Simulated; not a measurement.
Input

```yaml
crystal:
  lattice:
    - [14.0, 0.0, 0.0]
    - [0.0, 14.4, 0.0]
    - [0.0, 0.0, 14.8]
  atoms:
    - { symbol: Si, position: [0.5, 0.5, 0.5], spin: 2.0 }
  symmetry: { detect: false, time_reversal: true }
hamiltonian:
  xc: r2scan
  pseudopotentials:
    kind: paw
    paw:
      Si: "pseudopotentials/Si.paw"
basis:
  ecutwfc: 500
  fft_grid_basis: typed
kpoints:
  mp_grid: { grid: [1, 1, 1], shift: [0, 0, 0] }
magnetization:
  spin_polarized: true
scf:
  occupations: { method: fermi_dirac, width: 0.01 }
```

Terminal output

```
Engine: dft, aarch64-unknown-linux-gnu
Pseudopotentials: kind: paw
Pseudopotential: Si, paw, valence charge 4, recommended cutoff 500 eV (meta_gga) 
Functional definition: r2SCAN
  parameter k0 = 0.174
  parameter k1 = 0.065
  parameter a1 = 4.9479
  exchange = r2scan_x(k0 = k0, k1 = k1, a1 = a1)
  correlation = r2scan_c
Crystal: 1 atoms, lattice volume = 2983.680 Å³
Basis set: ecut = 500 eV, 75747 PW (Γ), exchange–correlation on 432×432×432 points (64 copies of the dense FFT grid, shifted against one another)
Bands: 7, of which v1, the nominal top of the filled ones, is band 2 counted from 1 (1 counted from 0)
Symmetry: 1 space group operations
k-points: 1
Non-local potential: Si, projectors of the file, l = 0: 2, l = 1: 2, l = 2: 2
PAW form: soft (Blöchl's): semilocal exchange-correlation on the pseudo side does not see the compensation charge
PAW frozen core: Si, regenerated for the run's functional (the file was generated under x = pbe(κ = 0.804, μ = 0.2195149727645171), c = pbe(β = 0.06672455060314922))
PAW one-centre angular grid: Si, 302 points (default); XC on 160 Gauss nodes
Initial density: superposition of atomic densities (neutral atoms: chi_scale 0, normalization atom)
Starting moments: Σ|m| = 2 μB on 1 of 1 site
Initial wavefunctions: pseudopotential atomic-orbital guess
Functional: x = r2scan, c = r2scan; τ floored in thin density (d = 2e-4 eV/Å³)
iter 1 solved again at ethr=1.09e-4 eV; its pass at ethr=3.10e-3 eV (dr2=4.35e-3 eV) is discarded
SCF iter   1: F=—  HF=-634.067145 eV  |F-HF|=—  |Δ(HF+E_count)|=         —  Δρ=6.76e-4 (↑6.65e-4 ↓6.76e-4)  dr2=4.89e-3  dr2_τ=8.88e-4  dr2_m=1.16e-2  M=2.000 μB ∫|m|=2.000 μB  β_m=0.30  ethr=1.09e-4  ⟨swp⟩=2.5  Hψ=154  notcnv=0
spin=Collinear: Resta preconditioning applied to the charge; magnetization (m = ρ↑ − ρ↓) channel mixes plain (no charge-response kernel on spin).
SCF iter   2: F=—  HF=-634.132548 eV  |F-HF|=—  |Δ(HF+E_count)|=   6.54e-2  Δρ=5.30e-4 (↑5.30e-4 ↓5.23e-4)  dr2=2.10e-3  dr2_τ=5.43e-5  dr2_m=7.23e-3  M=2.000 μB ∫|m|=2.000 μB  β_m=1.00  ethr=1.09e-4  ⟨swp⟩=7.5  Hψ=53  notcnv=0  κ⁻¹=1.0e0(r=1)
spin-set hold released at iteration 2 (site moments show no strong build): the magnetisation degrees of freedom join the quasi-Newton model from the next iteration; the mixer history was kept
SCF iter   3: F=—  HF=-634.186911 eV  |F-HF|=—  |Δ(HF+E_count)|=   5.44e-2  Δρ=1.81e-4 (↑1.81e-4 ↓1.10e-4)  dr2=3.30e-4  dr2_τ=1.18e-5  dr2_m=5.71e-4  M=2.000 μB ∫|m|=2.000 μB  β_m=1.20  ethr=5.26e-5  ⟨swp⟩=6.0  Hψ=57  notcnv=0  defer=2  κ⁻¹=1.2e-1(r=2)
SCF iter   4: F=—  HF=-634.188579 eV  |F-HF|=—  |Δ(HF+E_count)|=   1.67e-3  Δρ=8.31e-5 (↑8.31e-5 ↓1.81e-5)  dr2=4.62e-4  dr2_τ=4.35e-7  dr2_m=3.87e-5  M=2.000 μB ∫|m|=2.000 μB  β_m=1.20  ethr=8.25e-6  ⟨swp⟩=4.0  Hψ=41  notcnv=0  defer=2  κ⁻¹=4.8e-2(r=3)
...
Mixer restart at iter 41: flushing history
iter 42 has the input of iteration 32 again, and its energy change is against the last iteration that had it
SCF iter  42: F=-634.399124 eV  HF=-634.399050 eV  |F-HF|=7.32e-5  |Δ(HF+E_count)|=   6.77e-7  Δρ=4.08e-5 (↑4.08e-5 ↓1.13e-5)  dr2=6.46e-5  dr2_τ=5.72e-8  dr2_m=1.16e-5  M=2.000 μB ∫|m|=2.030 μB  ethr=8.91e-8  ⟨swp⟩=1.0  Hψ=222  notcnv=0
Mixer restart at iter 42: flushing history
iteration 42: the SCF's residuals had fallen too slowly under its mixing. It goes on by minimising its free energy, and can end on another state than longer mixing would; under `scf.algorithm: density_mixing` no SCF does so, but by `scf.convergence.dm_fallback`
SCF iter  43: F=—  HF=-634.399159 eV  |F-HF|=—  |Δ(HF+E_count)|=   1.09e-4  Δρ=5.37e-6 (↑3.90e-6 ↓5.37e-6)  dr2=4.91e-7  dr2_τ=2.06e-9  dr2_m=5.48e-7  M=2.000 μB ∫|m|=2.030 μB  ethr=8.91e-8  ⟨swp⟩=33.0  Hψ=330  notcnv=0
SCF iter  44: F=—  HF=-634.399172 eV  |F-HF|=—  |Δ(HF+E_count)|=   1.23e-5  Δρ=1.09e-6 (↑1.09e-6 ↓5.09e-7)  dr2=6.99e-8  dr2_τ=1.04e-10  dr2_m=6.48e-9  M=2.000 μB ∫|m|=2.030 μB  ethr=2.50e-9  ⟨swp⟩=8.0  Hψ=109  notcnv=0
SCF iter  45: F=—  HF=-634.399172 eV  |F-HF|=—  |Δ(HF+E_count)|=   1.45e-7  Δρ=3.63e-7 (↑2.84e-7 ↓3.63e-7)  dr2=3.67e-9  dr2_τ=9.25e-12  dr2_m=2.38e-9  M=2.000 μB ∫|m|=2.030 μB  ethr=1.75e-9  ⟨swp⟩=3.0  Hψ=73  notcnv=0
SCF iter  46: F=—  HF=-634.399173 eV  |F-HF|=—  |Δ(HF+E_count)|=   1.07e-6  Δρ=8.46e-7 (↑8.46e-7 ↓4.60e-7)  dr2=5.91e-8  dr2_τ=1.41e-10  dr2_m=5.41e-9  M=2.000 μB ∫|m|=2.030 μB  ethr=9.17e-11  ⟨swp⟩=5.0  Hψ=98  notcnv=0
SCF iter  47: F=—  HF=-634.399182 eV  |F-HF|=—  |Δ(HF+E_count)|=   9.13e-6  Δρ=2.98e-6 (↑2.98e-6 ↓1.92e-6)  dr2=7.75e-7  dr2_τ=2.18e-9  dr2_m=9.60e-8  M=2.000 μB ∫|m|=2.030 μB  ethr=9.17e-11  ⟨swp⟩=10.5  Hψ=132  notcnv=0
SCF iter  48: F=—  HF=-634.399183 eV  |F-HF|=—  |Δ(HF+E_count)|=   5.10e-7  Δρ=1.20e-6 (↑1.20e-6 ↓5.46e-7)  dr2=1.47e-7  dr2_τ=3.83e-10  dr2_m=7.61e-9  M=2.000 μB ∫|m|=2.030 μB  ethr=9.17e-11  ⟨swp⟩=5.5  Hψ=97  notcnv=0
SCF iter  49: F=-634.399183 eV  HF=-634.399183 eV  |F-HF|=3.32e-9  |Δ(HF+E_count)|=   1.67e-8  Δρ=2.55e-7 (↑2.55e-7 ↓1.54e-7)  dr2=2.93e-9  dr2_τ=3.87e-12  dr2_m=9.04e-10  M=2.000 μB ∫|m|=2.030 μB  ethr=9.17e-11  ⟨swp⟩=2.0  Hψ=68  notcnv=0
SCF iter  50: F=-634.399183 eV  HF=-634.399183 eV  |F-HF|=3.32e-9  |Δ(HF+E_count)|=  4.43e-12  Δρ=2.55e-7 (↑2.55e-7 ↓1.54e-7)  dr2=2.93e-9  dr2_τ=3.87e-12  dr2_m=9.04e-10  M=2.000 μB ∫|m|=2.030 μB  ethr=7.33e-11  ⟨swp⟩=1.0  Hψ=42  notcnv=0
SCF 1 converged in 50 iterations: F = -634.399183 eV  dr2 = 2.93e-9
Step cancelled. What follows is not a result of the run: it is the report of the last solve that finished, which converged after 50 SCF iterations.
Stability not told: the lowest value that the SCF's own minimisation read on its close, 9.9e-2 (residual 8.8e-4), is positive but too near zero to vouch for directions that it does not look along: no lower mode is shown, and none is ruled out
Magnetization: 2.0000 μB (3.0000 up, 1.0000 down)
Absolute magnetization: 2.0329 μB (∫|ρ↑−ρ↓|, with the PAW one-centre terms)
Spin contamination: 0.0099 ħ² per cell (⟨S²⟩ above its minimum at these occupations)
Per-site moments (μB) at R_I (Å): [(1.9999752593568056, 5.775)]
Free energy (F): -634.399183 eV
Harris-Foulkes:  -634.399183 eV  (|F-HF|=3.32e-9)
Internal energy: -634.399183 eV  (E = F + TS)
E sigma→0 (E₀):  -634.399183 eV
Fermi energy:    -4.409607 eV
--- Per-component energies (eV) ---
  E_band       = -30.994768
  E_kinetic    = 34.868693
  E_local      = -164.244590  (includes V_loc(G=0)·N_el)
  E_nonlocal   = 25.521226
  E_hartree    = 58.451308
  E_xc         = -47.847333
  E_vxc        = -45.282384  (∫ρ·V_xc dr)
  E_paw        = -518.386207  (= ΣΔE_a)
  E_vpaw       = -1.291578  (= ΣTr[D̂ρ^β])
  E_aug_tail   = 0.000006  (compensation charges beyond the density's cutoff)
  E_vtau       = 2.531171  (kinetic-family band-sum trace: ∫τ·v_τ [+ j·A + Jᵃ·Aᵃ] dr)
  E_ewald      = -22.685853
  E_core_change = -0.076433  (= ΣΔE_core)
  E_smearing   = -0.000000  (= −TS)
  E_closure    = -0.000000  (closes the sum)
  Σ components = -634.399183   (vs F -634.399183, Δ=0.00e0)
--- Band table (eV) ---
  k-point 0 ↑: bands = ["-11.6335", "-4.8168", "-4.8167", "-4.0094", "-0.0481", "0.6313", "0.7025"]
  k-point 0 ↓: bands = ["-9.7277", "-3.5555", "-2.0863", "-2.0862", "0.1448", "0.7933", "0.8348"]
End of that report.
Error: SIGTERM received: cancelled by the caller after 8 completed passes of a stability check
```

The calculation hadn't finished when its time ran out.

Time and hardware: the run behind this was stopped at its time limit after 12 min of wall time on 4 threads of Arm Neoverse V2, with a peak memory of 5.6 GiB. Launch command: `dft run input.yaml --threads 4 --pin off --max-ram 10240MiB --backend cpu --events-out ev --progress --plain --runs-dir out`. The host was shared, and the program was a development build.
